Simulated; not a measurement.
# What a change of settings does to a run on LaAs

The structure comes from a relaxation in the same program, started in the zincblende type. Whether it is a known phase or the ground state wasn't checked. The listed cell was then made from it by scaling, straining or moving an atom.

First run: DFT, PBE, all-electron LAPW, scalar-relativistic.

Command: `dft run input.yaml --threads 1 --pin off --max-ram 2048MiB --backend cpu --events-out ev --progress --plain --runs-dir out` The run took 59 s on 1 thread of AMD EPYC 9B14 (Zen 4), with other jobs on the host, peak memory 0.71 GiB.

```yaml
crystal:
  lattice:
    - [0.0, 3.4030486458, 3.4030486458]
    - [3.4030486458, 0.0, 3.4030486458]
    - [3.4030486458, 3.4030486458, 0.0]
  atoms:
    - { symbol: La, position: [0.029385416, 0.029385416, -0.029385416] }
    - { symbol: As, position: [0.25, 0.25, 0.25] }
kpoints:
  mp_grid: { grid: [10, 10, 10] }
scf:
  occupations: { method: fermi_dirac, width: 0.03 }
hamiltonian:
  xc: pbe
  pseudopotentials: { kind: all_electron, lapw: { basis_error: 0.0005 } }
output:
  forces: true
  stress: true
  eigenvalues: true
```

Result: converged; pressure 0.56 GPa; largest force 0.919 eV/Å; gap on the k mesh 1.34 eV; 8 SCF iterations.

No spin–orbit coupling, which matters for the heavy atoms here.

The input is then changed:

```diff
@@ -8,7 +8,8 @@
     - { symbol: As, position: [0.25, 0.25, 0.25] }
 kpoints:
-  mp_grid: { grid: [10, 10, 10] }
+  mp_grid: { grid: [7, 7, 7] }
 scf:
-  occupations: { method: fermi_dirac, width: 0.03 }
+  occupations: { method: tetrahedron_uncorrected }
+  mixing: { algorithm: broyden, beta: 0.2 }
 hamiltonian:
   xc: pbe
```

(1) Predict the outcome of the changed run.

Results:

(1) It converged; energy at zero smearing 0.0 meV/atom from the first run; pressure 0.56 GPa; largest force 0.919 eV/Å; gap on the k mesh 1.43 eV (the mesh can miss the band edges); 11 SCF iterations.
